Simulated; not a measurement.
An input:

```yaml
crystal:
  lattice:
    - [-1.7918938975, 2.1821068269, 1.5984789042]
    - [2.1821068269, -1.7918938975, 1.5984789042]
    - [3.5942393413, 3.5942393413, -0.8838032093]
  atoms:
    - { symbol: Zr, position: [0.0416017403, 0.9583982597, 0.0] }
    - { symbol: Zr, position: [0.7083982597, 0.2916017403, 0.5] }
hamiltonian:
  xc: r2scan
  pseudopotentials:
    kind: paw
    paw:
      Zr: "pseudopotentials/Zr.paw"
basis:
  ecutwfc: 500
  fft_grid_basis: typed
kpoints:
  mp_grid: { grid: [18, 18, 10], shift: [0, 0, 0] }
magnetization:
  spin_polarized: false
scf:
  occupations: { method: fermi_dirac, width: 0.1 }
```

Output

```
Engine: dft, x86_64-unknown-linux-gnu
Pseudopotentials: kind: paw
Pseudopotential: Zr, paw, valence charge 12, recommended cutoff 500 eV (meta_gga) 
Functional definition: r2SCAN
  parameter k0 = 0.174
  parameter k1 = 0.065
  parameter a1 = 4.9479
  exchange = r2scan_x(k0 = k0, k1 = k1, a1 = a1)
  correlation = r2scan_c
Crystal: 2 atoms, lattice volume = 47.034 Å³
Basis set: ecut = 500 eV, 1177 PW (Γ), exchange–correlation on 96×96×160 points (64 copies of the dense FFT grid, shifted against one another)
Bands: 16, of which v1, the nominal top of the filled ones, is band 12 counted from 1 (11 counted from 0)
Symmetry: 4 space group operations
Space group: C2/c (ITA 15), of the structure as read, at distance tolerance 3.6e-5 Å
k-points: 866 of 3240
Non-local potential: Zr, projectors of the file, l = 0: 3, l = 1: 2, l = 2: 2, l = 3: 2
PAW form: soft (Blöchl's): semilocal exchange-correlation on the pseudo side does not see the compensation charge
PAW frozen core: Zr, regenerated for the run's functional (the file was generated under x = pbe(κ = 0.804, μ = 0.2195149727645171), c = pbe(β = 0.06672455060314922))
PAW one-centre angular grid: Zr, 590 points (default); XC on 160 Gauss nodes
Initial density: superposition of atomic densities (neutral atoms: chi_scale 0, normalization atom), corrected by the library's trained network
Initial wavefunctions: pseudopotential atomic-orbital guess
Functional: x = r2scan, c = r2scan; τ floored in thin density (d = 2e-4 eV/Å³)
SCF iter   1: F=—  HF=-8390.014886 eV  |F-HF|=—  |Δ(HF+E_count)|=         —  Δρ=7.07e-3  dr2=1.79e-2  dr2_τ=9.77e-3  ethr=1.77e-3  ⟨swp⟩=4.9  Hψ=59179  notcnv=0
SCF iter   2: F=—  HF=-8390.072568 eV  |F-HF|=—  |Δ(HF+E_count)|=   5.77e-2  Δρ=4.74e-3  dr2=7.86e-3  dr2_τ=4.13e-4  ethr=7.47e-5  ⟨swp⟩=2.0  Hψ=34618  notcnv=0
SCF iter   3: F=—  HF=-8390.073725 eV  |F-HF|=—  |Δ(HF+E_count)|=   1.16e-3  Δρ=5.81e-4  dr2=1.07e-4  dr2_τ=4.09e-5  ethr=3.28e-5  ⟨swp⟩=2.0  Hψ=22311  notcnv=0
SCF iter   4: F=—  HF=-8390.073851 eV  |F-HF|=—  |Δ(HF+E_count)|=   1.26e-4  Δρ=2.08e-4  dr2=1.72e-5  dr2_τ=5.64e-7  ethr=4.47e-7  ⟨swp⟩=2.7  Hψ=25295  notcnv=0
SCF iter   5: F=—  HF=-8390.073856 eV  |F-HF|=—  |Δ(HF+E_count)|=   5.22e-6  Δρ=4.53e-5  dr2=7.80e-7  dr2_τ=3.20e-8  ethr=7.16e-8  ⟨swp⟩=2.6  Hψ=20535  notcnv=0
SCF iter   6: F=-8390.073857 eV  HF=-8390.073857 eV  |F-HF|=4.53e-8  |Δ(HF+E_count)|=   9.03e-7  Δρ=1.36e-5  dr2=7.71e-8  dr2_τ=1.83e-9  ethr=4.17e-10  ⟨swp⟩=3.0  Hψ=32834  notcnv=0
SCF 1 converged in 6 iterations: F = -8390.073857 eV  dr2 = 7.71e-8
SCF converged after 6 iterations
Free energy (F): -8390.073857 eV
Harris-Foulkes:  -8390.073857 eV  (|F-HF|=4.53e-8)
Internal energy: -8390.014550 eV  (E = F + TS)
E sigma→0 (E₀):  -8390.044204 eV
Entropy (-TS):   -0.059307 eV (-29.653 meV/atom)
Fermi energy:    13.870277 eV
--- Per-component energies (eV) ---
  E_band       = -216.774331
  E_kinetic    = 663.038070
  E_local      = -1258.664547  (includes V_loc(G=0)·N_el)
  E_nonlocal   = 159.914589
  E_hartree    = 388.304069
  E_xc         = -310.168826
  E_vxc        = -420.381742  (∫ρ·V_xc dr)
  E_paw        = -5942.035203  (= ΣΔE_a)
  E_vpaw       = -162.084089  (= ΣTr[D̂ρ^β])
  E_aug_tail   = 0.000018  (compensation charges beyond the density's cutoff)
  E_vtau       = 24.795015  (kinetic-family band-sum trace: ∫τ·v_τ [+ j·A + Jᵃ·Aᵃ] dr)
  E_ewald      = -2090.073236
  E_core_change = -0.329483  (= ΣΔE_core)
  E_smearing   = -0.059307  (= −TS)
  E_closure    = -0.000000  (closes the sum)
  Σ components = -8390.073857   (vs F -8390.073857, Δ=0.00e0)
```

Launched by

```sh
dft run input.yaml --threads 1 --pin off --max-ram 3584MiB --backend cpu --events-out ev --progress --plain --runs-dir out
```

On 1 thread of Intel(R) Xeon(R) Platinum 8259CL CPU @ 2.50GHz (Skylake/Cascade Lake) (shared host) this took about 72 s of wall time and 73 s of CPU time.
